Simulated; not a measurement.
# Equation of state of tin, dhcp

Method: DFT, RPBE, plane waves (420 eV) with PAW, scalar-relativistic. (PAW data from PBE, frozen cores regenerated.)

The cell is scaled uniformly from the relaxed one, with fractional coordinates and shape fixed. Energies are extrapolated to zero smearing, pressures are those at the given smearing. Magnetic state: spin not included.

```tsv
V (Å³/atom)	E − E₀ (meV/atom)	P (GPa)
25.249	74.5	7.58
26.397	31.7	4.54
27.545	8.2	2.12
28.693	0.1	0.19
29.840	4.4	-1.35
30.988	18.7	-2.59
32.136	41.0	-3.57
```

Task: Fit a third-order Birch-Murnaghan equation.

Result: V₀ = 28.83 Å³/atom, B₀ = 42 GPa, B₀′ = 4.5.

Timing: 7 timed runs behind this (RPBE equation of state; inputs of 4 atoms) needed 5.2 to 7.8 s of wall time each (median 6.5 s), on 2 threads (processor not recorded). The program was a development build.
